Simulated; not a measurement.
## Mn, dhcp: geometry optimisation

Level of theory: DFT, BLYP, plane waves (420 eV) with PAW, scalar-relativistic. (PAW data from PBE, frozen cores regenerated.)

k-point mesh 14×14×4, Fermi-Dirac smearing 0.05 eV, starting moments 3.00 ×2, -3.00 ×2 μB. Cell and atoms relax.

Starting structure:

```yaml
crystal:
  lattice:
    - [2.5517868831, 0.0, 0.0]
    - [-1.2758934415, 2.2099122658, 0.0]
    - [0.0, 0.0, 8.3341359602]
  atoms:
    - { symbol: Mn, position: [0.0, 0.0, 0.0], spin: 3.0 }
    - { symbol: Mn, position: [0.0, 0.0, 0.5], spin: 3.0 }
    - { symbol: Mn, position: [0.3333333333, 0.6666666667, 0.25], spin: -3.0 }
    - { symbol: Mn, position: [0.6666666667, 0.3333333333, 0.75], spin: -3.0 }
hamiltonian:
  xc: blyp
  pseudopotentials:
    kind: paw
    paw:
      Mn: "pseudopotentials/Mn.paw"
basis:
  ecutwfc: 420
  fft_grid_basis: typed
kpoints:
  mp_grid: { grid: [14, 14, 4], shift: [0, 0, 0] }
magnetization:
  spin_polarized: true
scf:
  occupations: { method: fermi_dirac, width: 0.05 }
relax:
  max_steps: 60
  f_tol: 0.01
  cell: {}
```

Question: The pressure at the start is -7.2 GPa. By how much does the volume change?

Answer: From 11.75 to 11.20 Å³ per atom, -4.6 %. The final cell has a = 2.520 Å, c = 8.152 Å (c/a = 3.235).

Question: How much energy does the relaxation gain?

Answer: 13.7 meV per atom.

Question: Which magnetic state does it end in?

Answer: ferrimagnetic, largest moment 0.72 μB in the atomic sphere; moments 0.72 ×2, -0.64 ×2 μB.

Run time: the BLYP relaxation behind this (4 atoms in its input) took 61 s of wall time on 2 threads of Intel Xeon Platinum 8375C (Ice Lake). The command was `dft run input.yaml --threads 2 --pin off --max-ram 5120MiB --backend cpu --events-out ev --progress --plain --runs-dir out`. The host was shared, so the time is rough. The program was a development build.
